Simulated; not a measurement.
**4 guesses for MoRu2 and where they end**

Method: DFT PBE, scalar-relativistic, plane waves, PAW. Settings: cutoff 420 eV, Γ-centred meshes spaced at most about 0.3 Å⁻¹, and about 0.25 Å⁻¹ or finer for metals (2π included), Gaussian smearing. No spin polarisation in the final relaxations.

Each guess was relaxed in cell and atoms at zero pressure, within the symmetry of its start. These are static total energies at zero pressure. Coordination counts all near atoms (those within 1.25 times the shortest distance at each site; a plus sign parts nearer from farther groups).

```csv
guess,made from,start group,V start (Å³/atom),end group,V end (Å³/atom),coordination at the end,gap on mesh (eV),E over the lowest end (meV/atom)
1,Ag2S type,Fm-3m,14.1,?,?,?,?,?
2,Ga2Cu type,P4/mmm,14.0,P4/mmm,15.6,"Mo 12, Ru 1+8",0,90
3,HgI2 type,P4_2/nmc,16.2,P4_2/nmc,15.5,"Mo 8, Ru 10",0,156
4,random cell,Fd-3m,17.9,Fd-3m (cubic Laves (C15)),15.0,"Mo 16, Ru 6+6",0,0
```

Guess 1 as it starts:

```cif
data_structure
_symmetry_space_group_name_H-M 'P 1'
_symmetry_Int_Tables_number 1
_cell_length_a 3.9123
_cell_length_b 3.9123
_cell_length_c 3.9123
_cell_angle_alpha 60.000
_cell_angle_beta 60.000
_cell_angle_gamma 60.000
_cell_volume 42.34
loop_
_atom_site_label
_atom_site_type_symbol
_atom_site_fract_x
_atom_site_fract_y
_atom_site_fract_z
_atom_site_occupancy
Mo1 Mo 0.00000 0.00000 0.00000 1
Ru1 Ru 0.75000 0.75000 0.75000 1
Ru2 Ru 0.25000 0.25000 0.25000 1
```

**Question.** Predict the end of this guess and its energy over the lowest end.

**Answer.** It ends in the fluorite type, space group Fm-3m (No. 225), with a = 5.882 Å, 17.0 Å³/atom and no gap. It lies 245 meV/atom over the lowest end, above guess 3 and so the highest of the set. Counting all near atoms, this end has Mo 8, Ru 4+6 and the lowest (guess 4) has Mo 16, Ru 6+6.

```
Mo Ru
1.0
     0.00000    2.94093    2.94093
     2.94093    0.00000    2.94093
     2.94093    2.94093    0.00000
Mo Ru
1 2
Direct
  0.00000 0.00000 0.00000
  0.75000 0.75000 0.75000
  0.25000 0.25000 0.25000
```

The zero of energy is the elements' standard structures at the same level; no fitted shifts are applied.

**Question.** Is the lowest end bound against the elements?

**Answer.** No: its formation energy is +0.32 eV/atom. A positive value: parting into the elements would lower its energy.

Cells relaxed within their symmetry can be saddle points. A lower structure may well exist outside this small set. Some candidate types were left out of the draw beforehand, so a known form may be missing.

Cost: 4 of the runs behind this (PBE cell relaxation; inputs of 3 to 6 atoms) took 33 s to 3.6 min of wall time each, on one thread of Intel Xeon Platinum 8259CL (Skylake/Cascade Lake). Launch command: `dft run input.yaml --threads 1 --pin off --max-ram 2560MiB --backend cpu --events-out ev --progress --plain --runs-dir out`. The hosts were shared, so the times are rough. The program was a development build.
